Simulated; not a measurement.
## Calculated with an electronic-structure code: LaNiO3, settings compared

Input:

```yaml
crystal:
  lattice:
    - [4.00470943, 0.0, 0.0]
    - [0.0, 4.00470943, 0.0]
    - [0.0, 0.0, 4.00470943]
  atoms:
    - { symbol: Ni, position: [0.0, 0.0, 0.0], spin: 1.3 }
    - { symbol: O, position: [0.5, 0.0, 0.0] }
    - { symbol: O, position: [0.0, 0.5, 0.0] }
    - { symbol: O, position: [0.0, 0.0, 0.5] }
    - { symbol: La, position: [0.5, 0.5, 0.5] }
kpoints:
  mp_grid: { grid: [5, 5, 5], shift: [0, 0, 0] }
magnetization:
  spin_polarized: true
scf:
  occupations: { method: fermi_dirac, width: 0.0543 }
hamiltonian:
  pseudopotentials: { kind: paw }
  xc: r2scan
  hubbard:
    sites: [{ species: Ni, l: d, u_eff: 2.31 }]
    projectors: all-electron-ortho-atomic
basis:
  ecutwfc: 500
output:
  forces: true
  stress: true
  eigenvalues: true
  write_density: true
  write_potential: true
  elf: true
  volumetric_format: npy
```

The command:

```bash
dft run input.yaml --threads 1 --pin off --max-ram 2560MiB --backend cpu --events-out ev --progress --plain --runs-dir out
```

Origin of the cell: a known structure type with other elements, at an estimated volume, so it need not be a known compound.

Output of this run (shortened):

```
Ni: projections on atomic orbitals take those of the free atom [Ne] 3s2 3p6 3d8 4s2, of charge +0.00 (hamiltonian.pseudopotentials.projection_atoms); the dataset's partial waves leave at most […]
O: projections on atomic orbitals take those of the free atom [He] 2s2 2p4, of charge +0.00 (hamiltonian.pseudopotentials.projection_atoms); the dataset's partial waves leave at most 1.9e-8 o […]
La: projections on atomic orbitals take those of the free atom [Kr 4d10] 4f0 5s2 5p6 5d1 6s2, of charge +0.00 (hamiltonian.pseudopotentials.projection_atoms); the dataset's partial waves leav […]
Pseudopotentials: kind: paw
Pseudopotential: Ni, paw, valence charge 18, recommended cutoff 500 eV (meta_gga), Ni.paw
Pseudopotential: O, paw, valence charge 6, recommended cutoff 500 eV (meta_gga), O.paw
Pseudopotential: La, paw, valence charge 11, recommended cutoff 500 eV (meta_gga), La.paw
Functional definition: r2SCAN
  exchange = r2scan_x(k0 = k0, k1 = k1, a1 = a1)
  correlation = r2scan_c
Crystal: 5 atoms, lattice volume = 64.226 Å³
[… 16 lines left out …]
Initial density: superposition of atomic densities (chi_scale 0.1, normalization cell, long waves kept (reshape's long-wave potential 0.00 eV rms))
Starting moments: Σ|m| = 1.3 μB on 1 of 5 sites
Functional: x = r2scan, c = r2scan; τ floored in thin density (d = 2e-4 eV/Å³)
SCF iter   1: F=—  HF=-13819.585629 eV  Δρ=1.68e-1  dr2=2.54e1  dr2_τ=5.76e-2  dr2_m=1.86e0  M=0.201 μB ∫|m|=0.377 μB
SCF iter   2: F=—  HF=-13817.828248 eV  Δρ=6.22e-2  dr2=3.25e0  dr2_τ=1.11e-1  dr2_m=9.61e-2  M=1.011 μB ∫|m|=1.043 μB  defer=5  κ⁻¹=1.0e0(r=1)
SCF iter   3: F=—  HF=-13817.862819 eV  Δρ=2.94e-2  dr2=4.70e-1  dr2_τ=1.53e-2  dr2_m=1.12e-2  M=0.950 μB ∫|m|=1.088 μB  defer=9  κ⁻¹=6.8e-4(r=2)
SCF iter   4: F=—  HF=-13818.325686 eV  Δρ=1.55e-2  dr2=1.44e-1  dr2_τ=3.20e-3  dr2_m=2.14e-2  M=0.990 μB ∫|m|=1.192 μB  defer=19  κ⁻¹=3.8e-4(r=3)
SCF iter   5: F=—  HF=-13818.533959 eV  Δρ=1.05e-2  dr2=7.85e-2  dr2_τ=8.33e-4  dr2_m=1.57e-2  M=1.000 μB ∫|m|=1.315 μB  defer=19  κ⁻¹=2.0e-5(r=4)
[… 12 lines left out …]
SCF iter  18: F=—  HF=-13818.037179 eV  Δρ=1.36e-2  dr2=9.40e-2  dr2_τ=9.57e-4  dr2_m=2.68e-2  M=1.000 μB ∫|m|=1.623 μB  defer=17
SCF iter  19: F=—  HF=-13818.849175 eV  Δρ=5.27e-5  dr2=3.95e-6  dr2_τ=1.94e-8  dr2_m=5.18e-9  M=1.000 μB ∫|m|=1.807 μB  defer=7
SCF iter  20: F=—  HF=-13818.849175 eV  Δρ=4.16e-5  dr2=2.20e-6  dr2_τ=1.77e-8  dr2_m=1.23e-8  M=1.000 μB ∫|m|=1.807 μB  defer=7  κ⁻¹=1.0e0(r=1)
SCF iter  21: F=—  HF=-13818.849176 eV  Δρ=1.10e-5  dr2=1.49e-7  dr2_τ=2.34e-9  dr2_m=1.20e-8  M=1.000 μB ∫|m|=1.806 μB  defer=7  κ⁻¹=1.6e-2(r=2)
SCF iter  22: F=-13818.849176 eV  HF=-13818.849176 eV  Δρ=7.29e-6  dr2=8.94e-8  dr2_τ=6.90e-10  dr2_m=1.55e-9  M=1.000 μB ∫|m|=1.806 μB
SCF 1 converged in 22 iterations: F = -13818.849176 eV  dr2 = 8.94e-8
this state was not tested for a lower state beside it, because the mixer in use, unlike msr1, does not test its closes by its own steps (another_mixer; see scf.mixing.algorithm and scf.lower_state_search)
SCF converged after 22 iterations
Magnetization: 1.0000 μB (24.0000 up, 23.0000 down)
Absolute magnetization: 1.8053 μB (∫|ρ↑−ρ↓|, with the PAW one-centre terms)
Spin contamination: 0.2658 ħ² per cell (⟨S²⟩ above its minimum at these occupations)
Per-site moments (μB) at R_I (Å): [(1.318779, 0.825971), (-0.125423, 0.825971), (-0.125423, 0.825971), (-0.125423, 0.825971), (0.008194, 1.168100)]
Free energy (F): -13818.849176 eV
Harris-Foulkes:  -13818.849176 eV  (|F-HF|=9.19e-8)
Internal energy: -13818.834556 eV  (E = F + TS)
E sigma→0 (E₀):  -13818.841866 eV
Entropy (-TS):   -0.014620 eV (-2.924 meV/atom)
Fermi energy:    10.555498 eV
--- Per-component energies (eV) ---
  E_band       = -451.530814
  E_kinetic    = 982.642960
  E_local      = -6070.552373  (includes V_loc(G=0)·N_el)
  E_nonlocal   = 875.318854
  E_hartree    = 2522.255488
  E_xc         = -427.906127
  E_vxc        = -588.567751  (∫ρ·V_xc dr)
  E_hubbard    = 0.646733  (on-site DFT+U / exact-exchange correction)
  E_vhub       = -8.111682  (the Hubbard potential's part of the band-sum identity)
  E_paw        = -7556.430439  (= ΣΔE_a)
  E_vpaw       = -723.120343  (= ΣTr[D̂ρ^β])
  E_aug_tail   = 0.003059  (compensation charges beyond the density's cutoff)
  E_vtau       = 36.331196  (kinetic-family band-sum trace: ∫τ·v_τ [+ j·A + Jᵃ·Aᵃ] dr)
[… 7 lines left out …]
  atom   2  O      0.000000    -0.000000    -0.000000
  atom   3  O      0.000000    -0.000000    -0.000000
  atom   4  O      0.000000     0.000000     0.000000
  atom   5  La     0.000000     0.000000     0.000000
  max |Σ_I F_I| component: 0.0 eV/Å
--- Stress (GPa, compression-positive) ---
      -18.516297      -0.000000       0.000000
        0.000000     -18.516297       0.000000
        0.000000      -0.000000     -18.516297
  P = ⅓ Tr σ = -18.5163 GPa (-185.163 kbar)
Occupation matrices written to <dir>
```

The same input was run again with these changes:

1. `hamiltonian.hubbard` { sites: [{ species: Ni, l: d, u_eff: 2.31 }], projectors: all-electron-ortho-atomic } → { sites: [{ species: Ni, l: d, u_eff: 6.0 }], double_counting: fll }
2. `hamiltonian.hubbard` { sites: [{ species: Ni, l: d, u_eff: 2.31 }], projectors: all-electron-ortho-atomic } → { sites: [{ species: Ni, l: d, u_eff: 4.0 }], double_counting: amf }; `scf.mixing.algorithm` default → broyden; `scf.mixing.beta` default → 0.5
3. `basis.ecutwfc` 500 → "25.7 Ry"
4. `magnetization` { spin_polarized: true } → { spin_polarized: true, spin_orbit: true }; `hamiltonian.pseudopotentials` { kind: paw } → { kind: nc }; `scf.max_iter` default → 75; typed moments: Ni1 1.3

| run | end | SCF iterations | P (GPa) | max force component (eV/Å) | moment (μB) | ΔE(σ→0) (meV/atom) |
| --- | --- | --- | --- | --- | --- | --- |
| base | converged | 22 | -18.52 | 0.000 | 1.00 | 0 |
| 1 | converged | 21 | -15.00 | 0.000 | 1.00 | – |
| 2 | converged | 17 | -18.50 | 0.000 | 1.00 | – |
| 3 | converged | 22 | -18.51 | 0.000 | 1.00 | 53.91 |
| 4 | input refused | 0 | – | – | – | – |

Energies are compared only where functional, datasets, charge and starting cell are the same.

Not properties of the system: run 3 (too coarse or loose: `basis.ecutwfc` = "25.7 Ry").

Caveats of the base run: no spin-orbit coupling, though heavy elements are present; one start, so the magnetic state may not be the lowest; the k mesh is coarse if the cell is a metal.

Run 3: the cutoff lies below the datasets' advice.

The base run took 12 s of wall time on 1 CPU thread(s) of a shared host, from the program's own first density.
